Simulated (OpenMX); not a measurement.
# HPbNO4 (Pmmn) in OpenMX: notebook

The runs below take HPbNO4 through single point, equation of state, with PBE.

Program: OpenMX 3.8.5. These are calculated values, not measurements. Logs are shortened: lines on timing, memory, paths and dates and some standing lists are left out, and cuts for length are marked.

## (1) Starting point

It takes space group Pmmn (No. 59, orthorhombic). Conventional cell: a = 4.925 Å, b = 5.597 Å, c = 7.243 Å, α = 90.00°, β = 90.00°, γ = 90.00°. H (site symmetry mm2) is surrounded by 1 O at 0.97 Å. Pb (site symmetry mm2) has 6 O at 2.55 to 2.80 Å as nearest neighbours. Around N (site symmetry mm2) lie 3 O at 1.22 to 1.29 Å. Around O (site symmetry mm2) lie 1 H at 0.97 Å. Around O (site symmetry m) lie 1 N at 1.29 Å. Around O (site symmetry mm2) lie 1 N at 1.22 Å.

The cell was built by a generator and needn't be a form met in nature.

## (2) Single point, PBE, 14.26 Å³/atom

Input file HPbNO4.dat:

```
System.CurrrentDirectory             ./
System.Name                          HPbNO4
DATA.PATH                            ./DFT_DATA13
level.of.stdout                      1
level.of.fileout                     0
Species.Number                       4
<Definition.of.Atomic.Species
  H   H5.0-s2                H_PBE13
  Pb  Pb8.0-s3p2d2           Pb_PBE13
  N   N6.0-s2p2              N_PBE13
  O   O6.0-s2p2              O_PBE13
Definition.of.Atomic.Species>

Atoms.Number                         14
Atoms.SpeciesAndCoordinates.Unit     FRAC
<Atoms.SpeciesAndCoordinates
    1  H     0.0000000000    0.5000000000    0.1931700000   0.500  0.500
    2  H     0.5000000000    0.0000000000    0.8068300000   0.500  0.500
    3  Pb    0.5000000000    0.5000000000    0.9525700000   7.000  7.000
    4  Pb    0.0000000000    0.0000000000    0.0474300000   7.000  7.000
    5  N     0.0000000000    0.0000000000    0.6365400000   2.500  2.500
    6  N     0.5000000000    0.5000000000    0.3634600000   2.500  2.500
    7  O     0.0000000000    0.5000000000    0.0586000000   3.000  3.000
    8  O     0.5000000000    0.0000000000    0.9414000000   3.000  3.000
    9  O     0.0000000000    0.1956900000    0.7299500000   3.000  3.000
   10  O     0.0000000000    0.8043100000    0.7299500000   3.000  3.000
   11  O     0.0000000000    0.0000000000    0.4675000000   3.000  3.000
   12  O     0.5000000000    0.6956900000    0.2700500000   3.000  3.000
   13  O     0.5000000000    0.3043100000    0.2700500000   3.000  3.000
   14  O     0.5000000000    0.5000000000    0.5325000000   3.000  3.000
Atoms.SpeciesAndCoordinates>

Atoms.UnitVectors.Unit               Ang
<Atoms.UnitVectors
     4.9245300000    0.0000000000    0.0000000000
     0.0000000000    5.5972000000    0.0000000000
     0.0000000000    0.0000000000    7.2434700000
Atoms.UnitVectors>

scf.XcType                           GGA-PBE
scf.SpinPolarization                 off
scf.ElectronicTemperature            580.226
scf.energycutoff                     500.0
scf.maxIter                          100
scf.EigenvalueSolver                 band
scf.Kgrid                            7 5 5
scf.Mixing.Type                      rmm-diisk
scf.Init.Mixing.Weight               0.05
scf.Min.Mixing.Weight                0.001
scf.Max.Mixing.Weight                0.3
scf.Mixing.History                   25
scf.Mixing.StartPulay                8
scf.criterion                        1.0e-8
MD.Type                              nomd
```

Potentials or basis: OpenMX 2013 PBE set, H5.0-s2, Pb8.0-s3p2d2, N6.0-s2p2, O6.0-s2p2, fixed grid of 64 × 75 × 98 points.

The run is started by

```
$ openmx HPbNO4.dat -nt 1 > HPbNO4.std
```

HPbNO4.out:

```text
Required cutoff energy (Ryd) for 3D-grids = 500.0000
      Used cutoff energy (Ryd) for 3D-grids = 466.8017, 496.2299, 505.8956
  Num. of grids of a-, b-, and c-axes = 64, 75, 98

  Num.Grid1.    64
  Num.Grid2.    75
  Num.Grid3.    98

  Cell_Volume =   1347.344910032414 (Bohr^3)
  GridVol     =      0.002864253635 (Bohr^3)
  Cell vectors (bohr) of the grid cell (gtv)
    gtv_a =  0.145406442540,  0.000000000000,  0.000000000000
    gtv_b =  0.000000000000,  0.141028990710,  0.000000000000
    gtv_c =  0.000000000000,  0.000000000000,  0.139675239862
    |gtv_a| =  0.145406442540
    |gtv_b| =  0.141028990710
    |gtv_c| =  0.139675239862

***********************************************************

***********************************************************
                  SCF history at MD= 1
***********************************************************

   SCF=   1  NormRD=  1.000000000000  Uele= -55.488936416876
   SCF=   2  NormRD=  7.474436726547  Uele= -55.165618754194
   SCF=   3  NormRD=  7.458926759599  Uele= -55.160286633052
   SCF=   4  NormRD=  4.139056856626  Uele= -53.944563633001
   SCF=   5  NormRD=  2.703193154245  Uele= -53.347048491590
   SCF=   6  NormRD=  1.842337792797  Uele= -53.179262139024
   SCF=   7  NormRD=  1.255351396531  Uele= -53.119907544497
   SCF=   8  NormRD=  0.861773895116  Uele= -53.101340599951
   SCF=   9  NormRD=  0.065259659756  Uele= -53.120931171366
   SCF=  10  NormRD=  0.025864442739  Uele= -53.122862483643
   SCF=  11  NormRD=  0.023090941712  Uele= -53.122227880643
   SCF=  12  NormRD=  0.004740685535  Uele= -53.125144388327
   SCF=  13  NormRD=  0.003083444054  Uele= -53.124378250232
   SCF=  14  NormRD=  0.000750092828  Uele= -53.123786660359
   SCF=  15  NormRD=  0.000140351323  Uele= -53.123927766105
   SCF=  16  NormRD=  0.000021623159  Uele= -53.123929261794
   SCF=  17  NormRD=  0.000008246855  Uele= -53.123919316945
   SCF=  18  NormRD=  0.000006229508  Uele= -53.123922347807
   SCF=  19  NormRD=  0.000001384217  Uele= -53.123922463990
   SCF=  20  NormRD=  0.000000057925  Uele= -53.123922201962
   SCF=  21  NormRD=  0.000000024826  Uele= -53.123922205054

***********************************************************
        Total energy (Hartree) at MD = 1
***********************************************************

  Uele.        -53.123922205054

  Ukin.        180.151115443267
  UH0.       -3204.032918107479
  UH1.           0.337925205380
  Una.        -173.441315045326
  Unl.           4.131411317655
  Uxc0.        -32.634422405446
  Uxc1.        -32.634422405446
  Ucore.      2977.234913432207
  Uhub.          0.000000000000
  Ucs.           0.000000000000
  Uzs.           0.000000000000
  Uzo.           0.000000000000
  Uef.           0.000000000000
  UvdW           0.000000000000
  Utot.       -280.887712565188

  Note:
[... 19 lines left out ...]
  (see also PRB 72, 045121(2005) for the energy contributions)

  Chemical potential (Hartree)      -0.192260742188

***********************************************************
           Eigenvalues (Hartree) of SCF KS-eq.
***********************************************************

   Chemical Potential (Hatree) =  -0.19226074218750
   Number of States            =  88.00000000000006
   Eigenvalues
              Up-spin           Down-spin

   kloop=0
   k1=  -0.42857 k2=  -0.40000 k3=  -0.40000

    1   -1.22440714710187  -1.22440714710187
    2   -1.22429849235861  -1.22429849235861
    3   -1.03227690775407  -1.03227690775407
    4   -1.03222050725647  -1.03222050725647
    5   -0.99718828519365  -0.99718828519365
    6   -0.99713582347391  -0.99713582347391
[... 97 lines left out ...]
   49   -0.03333935876247  -0.03333935876247
   50   -0.03262587062849  -0.03262587062849
   [... 72 higher levels ...]

   [... 85 further k-points ...]

   kloop=87
   k1=   0.00000 k2=  -0.00000 k3=   0.00000

    1   -1.22541975129450  -1.22541975129450
    2   -1.22415898036066  -1.22415898036066
    3   -1.03349062126948  -1.03349062126948
    4   -1.03260857124895  -1.03260857124895
    5   -0.99664382951605  -0.99664382951605
    6   -0.99656072720484  -0.99656072720484
[... 42 lines left out ...]
   49   -0.04008173283240  -0.04008173283240
   50   -0.01389244442851  -0.01389244442851
   [... 72 higher levels ...]

***********************************************************
                   Mulliken populations
***********************************************************

  Total spin moment (muB)   0.000000000

                    Up spin      Down spin     Sum           Diff
      1    H      0.282654637  0.282654637   0.565309274   0.000000000
      2    H      0.282655974  0.282655974   0.565311947   0.000000000
      3   Pb      6.702922239  6.702922239  13.405844477   0.000000000
      4   Pb      6.702932923  6.702932923  13.405865846   0.000000000
      5    N      2.206110210  2.206110210   4.412220420   0.000000000
      6    N      2.206128840  2.206128840   4.412257681   0.000000000
      7    O      3.291801231  3.291801231   6.583602461   0.000000000
      8    O      3.291807922  3.291807922   6.583615844   0.000000000
      9    O      3.178819698  3.178819698   6.357639395   0.000000000
     10    O      3.178819698  3.178819698   6.357639395   0.000000000
     11    O      3.158860315  3.158860315   6.317720630   0.000000000
     12    O      3.178815013  3.178815013   6.357630025   0.000000000
     13    O      3.178815013  3.178815013   6.357630025   0.000000000
     14    O      3.158856289  3.158856289   6.317712578   0.000000000

 Sum of MulP: up   =    44.00000 down          =    44.00000
              total=    88.00000 ideal(neutral)=    88.00000

  Decomposed Mulliken populations

    1    H          Up spin      Down spin     Sum           Diff
            multiple
  s           0    0.248416500  0.248416500   0.496833000   0.000000000
   sum over m      0.248416500  0.248416500   0.496833000   0.000000000
  s           1    0.034238137  0.034238137   0.068476274   0.000000000
   sum over m      0.034238137  0.034238137   0.068476274   0.000000000
   sum over m+mul  0.282654637  0.282654637   0.565309274   0.000000000

    2    H          Up spin      Down spin     Sum           Diff
            multiple
  s           0    0.248418237  0.248418237   0.496836474   0.000000000
   sum over m      0.248418237  0.248418237   0.496836474   0.000000000
  s           1    0.034237737  0.034237737   0.068475473   0.000000000
   sum over m      0.034237737  0.034237737   0.068475473   0.000000000
   sum over m+mul  0.282655974  0.282655974   0.565311947   0.000000000

    3   Pb          Up spin      Down spin     Sum           Diff
            multiple
  s           0    0.993875079  0.993875079   1.987750157   0.000000000
   sum over m      0.993875079  0.993875079   1.987750157   0.000000000
  s           1    0.006572646  0.006572646   0.013145291   0.000000000
   sum over m      0.006572646  0.006572646   0.013145291   0.000000000
  s           2    0.007861415  0.007861415   0.015722831   0.000000000
   sum over m      0.007861415  0.007861415   0.015722831   0.000000000
   sum over m+mul  1.008309140  1.008309140   2.016618279   0.000000000
  px          0    0.157299043  0.157299043   0.314598086   0.000000000
  py          0    0.162975622  0.162975622   0.325951245   0.000000000
  pz          0    0.163347968  0.163347968   0.326695936   0.000000000
   sum over m      0.483622633  0.483622633   0.967245266   0.000000000
  px          1    0.009866131  0.009866131   0.019732261   0.000000000
  py          1    0.012138879  0.012138879   0.024277758   0.000000000
  pz          1    0.006803775  0.006803775   0.013607549   0.000000000
   sum over m      0.028808784  0.028808784   0.057617569   0.000000000
   sum over m+mul  0.512431417  0.512431417   1.024862834   0.000000000
  d3z^2-r^2   0    1.000369339  1.000369339   2.000738679   0.000000000
  dx^2-y^2    0    0.999641046  0.999641046   1.999282093   0.000000000
  dxy         0    0.999472668  0.999472668   1.998945336   0.000000000
  dxz         0    1.000086166  1.000086166   2.000172333   0.000000000
  dyz         0    1.000136919  1.000136919   2.000273838   0.000000000
   sum over m      4.999706139  4.999706139   9.999412278   0.000000000
  d3z^2-r^2   1    0.026889360  0.026889360   0.053778720   0.000000000
[... 178 lines left out ...]
   sum over m      0.953379411  0.953379411   1.906758821   0.000000000
  s           1   -0.007464859 -0.007464859  -0.014929719   0.000000000
   sum over m     -0.007464859 -0.007464859  -0.014929719   0.000000000
   sum over m+mul  0.945914551  0.945914551   1.891829102   0.000000000
  px          0    0.786996884  0.786996884   1.573993769   0.000000000
  py          0    0.668194144  0.668194144   1.336388288   0.000000000
  pz          0    0.777090666  0.777090666   1.554181331   0.000000000
   sum over m      2.232281694  2.232281694   4.464563388   0.000000000
  px          1    0.003066449  0.003066449   0.006132899   0.000000000
  py          1   -0.002835765 -0.002835765  -0.005671531   0.000000000
  pz          1    0.000388083  0.000388083   0.000776167   0.000000000
   sum over m      0.000618767  0.000618767   0.001237535   0.000000000
   sum over m+mul  2.232900461  2.232900461   4.465800923   0.000000000

   14    O          Up spin      Down spin     Sum           Diff
            multiple
  s           0    0.943786136  0.943786136   1.887572273   0.000000000
   sum over m      0.943786136  0.943786136   1.887572273   0.000000000
  s           1   -0.004002916 -0.004002916  -0.008005833   0.000000000
   sum over m     -0.004002916 -0.004002916  -0.008005833   0.000000000
   sum over m+mul  0.939783220  0.939783220   1.879566440   0.000000000
  px          0    0.731647723  0.731647723   1.463295446   0.000000000
  py          0    0.911888696  0.911888696   1.823777392   0.000000000
  pz          0    0.584616437  0.584616437   1.169232874   0.000000000
   sum over m      2.228152856  2.228152856   4.456305712   0.000000000
  px          1   -0.000080585 -0.000080585  -0.000161170   0.000000000
  py          1    0.001978120  0.001978120   0.003956240   0.000000000
  pz          1   -0.010977322 -0.010977322  -0.021954643   0.000000000
   sum over m     -0.009079787 -0.009079787  -0.018159574   0.000000000
   sum over m+mul  2.219073069  2.219073069   4.438146138   0.000000000

***********************************************************
       xyz-coordinates (Ang) and forces (Hartree/Bohr)
***********************************************************

<coordinates.forces
  14
    1     H     0.00000   2.79860   1.39922   0.000000000074 -0.000000000032  0.033780650882
    2     H     2.46226   0.00000   5.84425   0.000000000111  0.000000000031 -0.033779423072
    3    Pb     2.46226   2.79860   6.89991  -0.000000000069 -0.000000000068 -0.020497784179
    4    Pb     0.00000   0.00000   0.34356   0.000000000055  0.000000000068  0.020412370709
    5     N     0.00000   0.00000   4.61076   0.000000000054 -0.000000000093  0.009152847695
    6     N     2.46226   2.79860   2.63271   0.000000000592  0.000000000093 -0.009140619162
    7     O     0.00000   2.79860   0.42447  -0.000000000090  0.000000000037 -0.027731690822
    8     O     2.46226   0.00000   6.81900  -0.000000000082 -0.000000000037  0.027704930703
    9     O     0.00000   1.09532   5.28737   0.000000000120  0.080157942177  0.049511284197
   10     O     0.00000   4.50188   5.28737  -0.000000000050 -0.080157942052  0.049511284209
   11     O     0.00000   0.00000   3.38632  -0.000000000223 -0.000000000052 -0.120905714747
   12     O     2.46226   3.89392   1.95610  -0.000000000004  0.080465690441 -0.049438988744
   13     O     2.46226   1.70328   1.95610  -0.000000000174 -0.080465690565 -0.049438988732
   14     O     2.46226   2.79860   3.85715  -0.000000000316  0.000000000052  0.120912451465
coordinates.forces>

***********************************************************
       Fractional coordinates of the final structure
***********************************************************

     1      H     0.00000000000000   0.50000000000000   0.19317000000000
     2      H     0.50000000000000   0.00000000000000   0.80683000000000
     3     Pb     0.50000000000000   0.50000000000000   0.95257000000000
     4     Pb     0.00000000000000   0.00000000000000   0.04743000000000
     5      N     0.00000000000000   0.00000000000000   0.63654000000000
     6      N     0.50000000000000   0.50000000000000   0.36346000000000
     7      O     0.00000000000000   0.50000000000000   0.05860000000000
     8      O     0.50000000000000   0.00000000000000   0.94140000000000
     9      O     0.00000000000000   0.19569000000000   0.72995000000000
    10      O     0.00000000000000   0.80431000000000   0.72995000000000
    11      O     0.00000000000000   0.00000000000000   0.46750000000000
    12      O     0.50000000000000   0.69569000000000   0.27005000000000
    13      O     0.50000000000000   0.30431000000000   0.27005000000000
    14      O     0.50000000000000   0.50000000000000   0.53250000000000
```

It took 4.8 min on 1 thread of Arm Neoverse V1, shared host; peak memory 2.5 GiB.

What came out:

* Free energy: -7643.3440 eV
* Largest force: 6.218 eV/Å
* Band gap on the k mesh: 2.77 eV, indirect (least direct gap 2.79 eV)
* Mulliken charges: H +0.43; Pb +0.59; N +0.59; O -0.58, -0.36, -0.32 e

Caveat: the basis has few d functions beyond the semicore shells, which can make volumes several per cent too large; Mulliken charges move with the basis; spin-orbit coupling is left out, which as a rule narrows the gap of such compounds by several tenths of an eV; an odd mesh through Γ misses points on the zone boundary, where band edges often lie; the basis of atomic orbitals isn't converged, which shifts pressures, moduli and gaps; forces of over 1 eV/Å show positions far from the minimum, so gaps and moduli don't describe the material at rest.

## (3) Single point, PBE, 13.98 Å³/atom (volume scaled by 0.98)

HPbNO4.dat: that of step 2 with these lines changed.

```diff
@@ -34,5 +34,5 @@
 <Atoms.UnitVectors
-     4.9245300000    0.0000000000    0.0000000000
-     0.0000000000    5.5972000000    0.0000000000
-     0.0000000000    0.0000000000    7.2434700000
+     4.8914784672    0.0000000000    0.0000000000
+     0.0000000000    5.5596337674    0.0000000000
+     0.0000000000    0.0000000000    7.1948546426
 Atoms.UnitVectors>
@@ -42,3 +42,2 @@
 scf.ElectronicTemperature            580.226
-scf.energycutoff                     500.0
 scf.maxIter                          100
@@ -54 +53,3 @@
 MD.Type                              nomd
+scf.Ngrid                            64 75 98
+scf.energycutoff                     500.0
```

Potentials or basis: OpenMX 2013 PBE set, H5.0-s2, Pb8.0-s3p2d2, N6.0-s2p2, O6.0-s2p2, fixed grid of 64 × 75 × 98 points.

The run is started by

```
$ openmx HPbNO4.dat -nt 1 > HPbNO4.std
```

Run time: 5 min. Hardware: 1 thread of Arm Neoverse V1, shared host; peak memory 2.6 GiB.

Results (log left out):

| Quantity | Value |
| --- | --- |
| Free energy | -7643.0314 eV |
| Largest force | 6.952 eV/Å |
| Band gap on the k mesh | 2.80 eV, indirect (least direct gap 2.81 eV) |
| Mulliken charges | H +0.44; Pb +0.59; N +0.60; O -0.58, -0.36, -0.32 e |

Caveat: the basis has few d functions beyond the semicore shells, which can make volumes several per cent too large; Mulliken charges move with the basis; spin-orbit coupling is left out, which as a rule narrows the gap of such compounds by several tenths of an eV; an odd mesh through Γ misses points on the zone boundary, where band edges often lie; the basis of atomic orbitals isn't converged, which shifts pressures, moduli and gaps; forces of over 1 eV/Å show positions far from the minimum, so gaps and moduli don't describe the material at rest.

## (4) Single point, PBE, 14.55 Å³/atom (volume scaled by 1.02)

HPbNO4.dat: that of step 3 with these lines changed.

```diff
@@ -34,5 +34,5 @@
 <Atoms.UnitVectors
-     4.8914784672    0.0000000000    0.0000000000
-     0.0000000000    5.5596337674    0.0000000000
-     0.0000000000    0.0000000000    7.1948546426
+     4.9571437319    0.0000000000    0.0000000000
+     0.0000000000    5.6342686299    0.0000000000
+     0.0000000000    0.0000000000    7.2914413980
 Atoms.UnitVectors>
```

The run is started by

```
$ openmx HPbNO4.dat -nt 1 > HPbNO4.std
```

It took 4.7 min on 1 thread of Arm Neoverse V1, shared host; peak memory 2.5 GiB.

It converged, with:

```yaml
Free_energy: -7643.6000 eV
Largest_force: 5.528 eV/Å
Band_gap_on_the_k_mesh: 2.71 eV, indirect (least direct gap 2.77 eV)
Mulliken_charges: H +0.43; Pb +0.60; N +0.58; O -0.58, -0.36, -0.32 e
```

Caveat: the basis has few d functions beyond the semicore shells, which can make volumes several per cent too large; Mulliken charges move with the basis; spin-orbit coupling is left out, which as a rule narrows the gap of such compounds by several tenths of an eV; an odd mesh through Γ misses points on the zone boundary, where band edges often lie; the basis of atomic orbitals isn't converged, which shifts pressures, moduli and gaps; forces of over 1 eV/Å show positions far from the minimum, so gaps and moduli don't describe the material at rest.

## (5) Single point, PBE, 13.69 Å³/atom (volume scaled by 0.96)

HPbNO4.dat: that of step 4 with these lines changed.

```diff
@@ -34,5 +34,5 @@
 <Atoms.UnitVectors
-     4.9571437319    0.0000000000    0.0000000000
-     0.0000000000    5.6342686299    0.0000000000
-     0.0000000000    0.0000000000    7.2914413980
+     4.8579741386    0.0000000000    0.0000000000
+     0.0000000000    5.5215528890    0.0000000000
+     0.0000000000    0.0000000000    7.1455732696
 Atoms.UnitVectors>
```

The run is started by

```
$ openmx HPbNO4.dat -nt 1 > HPbNO4.std
```

Wall time 4.7 min (1 thread of Arm Neoverse V1, shared host); peak memory 2.6 GiB.

Results (log left out):

* Free energy: -7642.6559 eV
* Largest force: 7.738 eV/Å
* Band gap on the k mesh: 2.82 eV, indirect (least direct gap 2.83 eV)
* Mulliken charges: H +0.44; Pb +0.58; N +0.60; O -0.59, -0.36, -0.32 e

Caveat: the basis has few d functions beyond the semicore shells, which can make volumes several per cent too large; Mulliken charges move with the basis; spin-orbit coupling is left out, which as a rule narrows the gap of such compounds by several tenths of an eV; an odd mesh through Γ misses points on the zone boundary, where band edges often lie; the basis of atomic orbitals isn't converged, which shifts pressures, moduli and gaps; forces of over 1 eV/Å show positions far from the minimum, so gaps and moduli don't describe the material at rest.

(Part 1 of 2 ends here.)
